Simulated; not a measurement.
Could TeRh2S exist in this structure?

Plane-wave DFT with scalar-relativistic PAW potentials. The crystal relaxes under PBEsol to P-6m2 with a = 3.763 Å, c = 5.583 Å, 17.11 Å³/atom. No spin polarisation. The structure is a made-up candidate, not known to be the stable one.

```
Te Rh S
1.0
     3.76269    0.00000    0.00000
    -1.88134    3.25858    0.00000
     0.00000    0.00000    5.58263
Te Rh S
1 2 1
Direct
  0.33333 0.66667 0.50000
  0.66667 0.33333 0.75942
  0.66667 0.33333 0.24058
  0.00000 0.00000 0.00000
```

**Question.** Test it against the elements, against displacements at the zone centre and against strain.

**Answer.**
- Energy over the elements: -0.245 eV/atom (PBEsol, standard states in the same functional, gases uncorrected)
- Optical modes at Γ: all 9 real, 82 to 215 cm⁻¹ (PBEsol, no gap at this level, so no LO-TO term)
- Least eigenvalue of the elastic tensor: -24 GPa (PBEsol, smearing 0.15 eV on a cell relaxed with it; where the run has no gap this value hangs on mesh and smearing)

It fails: a homogeneous strain lowers the energy. As a saddle point it would distort to lower symmetry at 0 K, though thermal motion sometimes holds such a structure on average at high temperature.

Spin-orbit coupling is left out, which matters for the bands of heavy elements.

Cost: 3 runs of about 21 core-minutes in all, on Intel Xeon 6975P-C (Granite Rapids) (shared hosts).